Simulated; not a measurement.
**Ca2CdSb2, a known structure type with other elements, at an estimated volume**

```
CELL_PARAMETERS angstrom
4.50176 0.00000 0.00000
2.25088 -8.60777 0.00000
0.00000 0.00000 -7.44867
ATOMIC_POSITIONS crystal
Ca 0.30024 0.39952 0.43390
Ca 0.69976 0.60048 0.93390
Ca 0.46813 0.06374 0.77097
Ca 0.53187 0.93626 0.27097
Cd 0.09918 0.80164 0.60716
Cd 0.90082 0.19836 0.10716
Sb 0.06407 0.87186 0.98353
Sb 0.93593 0.12814 0.48353
Sb 0.32003 0.35994 0.99999
Sb 0.67997 0.64006 0.49999
```

Level: PBE, no spin polarisation; 420 eV; 6×6×4 Γ-centred mesh; methfessel-paxton occupations (width 0.2412 eV); the program, fixed geometry.

(1) Metal or insulator? Give the gap.

(2) What do density and ELF say about some of the short contacts?

(3) Which element gives electrons and which takes them?

(4) Which atom feels the largest force, and which way?

(5) Is the cell too large or too small?

(6) Is it stable against the elements?

Origin: a known structure type with other elements, at an estimated volume, so it need not be a known compound. Caveats: no spin-orbit coupling, which can shift this gap by tenths of an eV; wide smearing; the gap is not wide against the smearing.

Results:

(1) The gap is 0.69 eV, indirect (the least direct gap found is 0.93 eV). A semilocal functional usually gives too small a gap.

(2) Cd–Sb at 2.76 Å: least valence density 0.34 e/Å³ and ELF 0.34 there. Ca–Sb at 3.07 Å: least valence density 0.17 e/Å³ and ELF 0.15 there, a closed-shell (ionic or weak) contact. Ca–Cd at 3.41 Å: least valence density 0.07 e/Å³ and ELF 0.07 there. Both are smooth PAW fields, read partly inside the augmentation spheres.

(3) Bader charges in e: Ca +1.32 to +1.36, Cd +0.02, Sb -1.42 to -1.28. In the mean Ca gives up most and Sb takes most.

(4) The largest is on Sb9 (and as large on other atoms): 0.45 eV/Å, components (0.00, -0.40, 0.21). It makes 125° with the line to a nearest neighbour, Cd6 at 2.76 Å.

(5) The pressure is 3.1 GPa (compression positive), so with the atoms held at these fractions the cell would first expand. The principal stresses 2.3, 2.9, 4.0 GPa differ, so its shape would change too.

(6) -0.78 eV an atom against the elements' usual phases (free molecules for gases, crystals otherwise, with no correction for O₂ or N₂), so it is bound against them; other compounds may still compete. Relaxing would lower it.

Timing: the run behind this (10 atoms in its input) took 3.9 min on one thread (processor not recorded). The program was a development build.
